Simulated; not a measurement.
Method: DFT PBE, scalar-relativistic, plane waves, PAW. Settings: cutoff 420 eV, Γ-centred meshes spaced at most about 0.3 Å⁻¹, and about 0.25 Å⁻¹ or finer for metals (2π included), Gaussian smearing. No spin polarisation in the final relaxations.

Temperature and zero-point effects are left out.

Compare these two cells of InGa3N4, each relaxed at this level.

A.

```
In Ga N
1.0
     3.09047    0.00000    0.00000
     0.00000    4.42058    0.00000
     0.00000    0.00000    6.22108
In Ga N
1 3 4
Direct
  0.00000 0.50000 0.50000
  0.00000 0.50000 0.00000
  0.50000 0.00000 0.23995
  0.50000 0.00000 0.76005
  0.00000 0.00000 0.00000
  0.50000 0.50000 0.22894
  0.00000 0.00000 0.50000
  0.50000 0.50000 0.77106
```

B.

```
In Ga N
1.0
     3.12602    0.00000    0.00000
     0.00000    3.12602    0.00000
     0.00000    0.00000    8.75978
In Ga N
1 3 4
Direct
  0.50000 0.50000 0.50000
  0.00000 0.00000 0.23537
  0.00000 0.00000 0.76463
  0.50000 0.50000 0.00000
  0.00000 0.00000 0.00000
  0.50000 0.50000 0.23408
  0.00000 0.00000 0.50000
  0.50000 0.50000 0.76592
```

Question: Which form is favoured at zero pressure, and by what margin per atom?

Answer: They are level within the accuracy (4 meV/atom apart, with A the lower in these runs). A has In and Ga ordered on rock salt sites, space group Pmmm (No. 47), 10.6 Å³/atom and no gap on its mesh; B has In and Ga ordered on rock salt sites, space group P4/mmm (No. 123), 10.7 Å³/atom and no gap. Even the lower one lies +0.17 eV/atom against the reference forms of the elements (uncorrected), so neither is stable at this level. In A, In has 6 N at 2.21–2.29 Å; Ga on a site of symmetry mmm has 6 N at 2.10–2.21 Å; N on a site of symmetry mmm has 6 Ga at 2.15–2.21 Å; 3 more sites not described. In B, In has 6 N at 2.21–2.33 Å; Ga on a site of symmetry 4mm is surrounded by 1 N at 2.06 Å and 5 N at 2.21–2.32 Å; around N on a site of symmetry 4/mmm lie 2 Ga at 2.06 Å and 4 Ga at 2.21 Å; 3 more sites not described. Both come from invented guesses. A third cell relaxed alike, in P-43m, lies 0.42 eV/atom below the lower of the two.

The k mesh leaves some 4 meV/atom of noise in the energy of each metallic cell. The zero gap of Pmmm, P4/mmm may come from the functional, which often closes small gaps. Cells relaxed within their symmetry can be saddle points.

Run times: 3 of the runs behind this (PBE cell relaxation; inputs of 8 atoms) took 17 s to 2.6 min of wall time each, on one thread of Intel Xeon Platinum 8259CL (Skylake/Cascade Lake). Launch command: `dft run input.yaml --threads 1 --pin off --max-ram 2560MiB --backend cpu --events-out ev --progress --plain --runs-dir out`. The hosts were shared, and the program was a development build.
